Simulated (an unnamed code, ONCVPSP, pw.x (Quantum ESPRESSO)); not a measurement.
lithium: does the ONCV potential hold in the solid?

ONCVPSP 4.0.1 input, shortened (lines: element, Z, core and valence counts, functional; n l f; lmax; l rc ep ncon nbas qcut; lloc lpopt rc5 dvloc0; l nproj debl; icmod fcfact rcfact), PBEsol, scalar-relativistic:

```
  Li 3.00    1    1  -116133      upf
    1    0    2.00
    2    0    1.00
    1
    0    3.30    0.00    4    7    1.90
    1    2.60    0.14    4    7    2.90
    4    4    1.70    0.00
    0    1    2.40
    1    2    2.70
    1    0.20    0.00
```

Atomic tests: cutoffs needed: 1.4 Ha and 5.0 Ha (the cutoffs (Ha) at which the residual kinetic energy of the hardest occupied pseudo-wave falls to 1 and 0.1 mHa per electron) The cutoffs count occupied waves only; projector 2 of the p channel, the hardest unoccupied one, needs 25 Ha at the loose tolerance.; ghost test: no bound ghost flagged; no localised positive-energy state flagged; largest excitation error: -5.9 meV (all-electron minus pseudo) for 2s0 2p1, out of 2 test configurations.

Crystal test: fcc Li in pw.x 7.5, no spin, 13³ k-points, Fermi–Dirac smearing 0.01 Ry, cutoffs 50/200 Ry. The reference is all-electron LAPW (unnamed code) with the same functional, mesh and smearing; V0 and B0 come from Birch–Murnaghan fits to the pressures at five volumes. Errors are pseudo minus all-electron; Δ is the rms difference of the E(V) curves that follow from these fits, minima aligned, over ±6 % about the mean V0. Mesh and smearing are coarse, so the numbers serve the comparison and aren't converged zero-temperature values; the lattice is a test structure that the element need not adopt.

| V (Å³/atom) | P all-electron (GPa) | P pseudo (GPa) |
| --- | --- | --- |
| 19.310 | 0.70 | 0.02 |
| 19.818 | 0.30 | -0.33 |
| 20.326 | -0.05 | -0.64 |
| 20.834 | -0.37 | -0.92 |
| 21.342 | -0.65 | -1.17 |

All-electron: a0 = 4.327 Å (V0 = 20.25 Å³/atom), B0 = 13.5 GPa.

Pseudopotential: mean pressure error (GPa): -0.60; a0 (Å): 4.261; a0 error (%): -1.52; B0 error (%): +4.0; Δ (meV/atom): 2.7. The largest radius (3.30 bohr) exceeds half the bond length (2.89 bohr), so the spheres overlap, which is one possible source of error among others. This is a poor potential for the solid.

**Question.** At the middle volume, how do free energy and pressure move when the wave cutoff is lowered (ecutrho kept at four times it)?

**Answer.**

```tsv
cutoff (Ry)	shift of F (meV/atom)	shift of P (GPa)
22	+1.7	+0.02
30	+1.0	-0.01
40	+0.1	-0.00
```

The run at the middle volume (84 k-points, 4 iterations) took about 3.3 s on one core of a shared host (Intel(R) Xeon(R) Gold 6455B, 64 threads, 503 GiB, load 19).
